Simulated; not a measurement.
Property card for Al₃As

Computed with an electronic-structure code, DFT PBE, scalar-relativistic, plane waves, PAW.

Plane waves to 420 eV, a k mesh through Γ of 12×12×8 on the computed 8-atom cell and Gaussian smearing (0.10 eV); no spin polarisation.

The structure is relaxed at this level of theory with its symmetry kept, and needn't be the ground state of this composition.

```
Al As
1.0
     5.73269    0.00000    0.00000
    -2.86635    4.96466    0.00000
     0.00000    0.00000    4.94583
Al As
6 2
Direct
  0.16504 0.33009 0.75000
  0.66991 0.83496 0.75000
  0.16504 0.83496 0.75000
  0.83496 0.66991 0.25000
  0.33009 0.16504 0.25000
  0.83496 0.16504 0.25000
  0.66667 0.33333 0.75000
  0.33333 0.66667 0.25000
```

* Space group: P6_3/mmc (No. 194)
* Volume per atom: 17.60 Å³
* Formation energy from the elements' standard states (uncorrected): +0.113 eV/atom
* Kohn–Sham band gap: none (metal)
* Density of states at the Fermi level: 3.5 states/eV per cell
* Orbital (Löwdin) character within 0.5 eV of the Fermi level: Al 3p 51 %, Al 3s 22 %, As 4p 19 %, unprojected 4 %
* Bader charge by site (e): Al (6 in the cell) 0.40, As (2 in the cell) -1.19

Another cell of Al3As relaxed alike, in Pmmn, lies 21 meV/atom lower, so this cell isn't the stable form at this level.

The cell was found from a structure generator's guess, not taken from experiment. Löwdin shares on free-atom orbitals overweight diffuse shells.

Wall-clock times with 8 atoms in the input, where recorded: PBE single point, 2.1 min; PBE cell relaxation (2 runs), 96 s to 5.5 min each. They ran on one thread of Arm Neoverse V2. Launch command: `dft run input.yaml --threads 1 --pin off --max-ram 2560MiB --backend cpu --events-out ev --progress --plain --runs-dir out`. Each time covers all that its run computed. The hosts were shared with other jobs. The program was a development build.
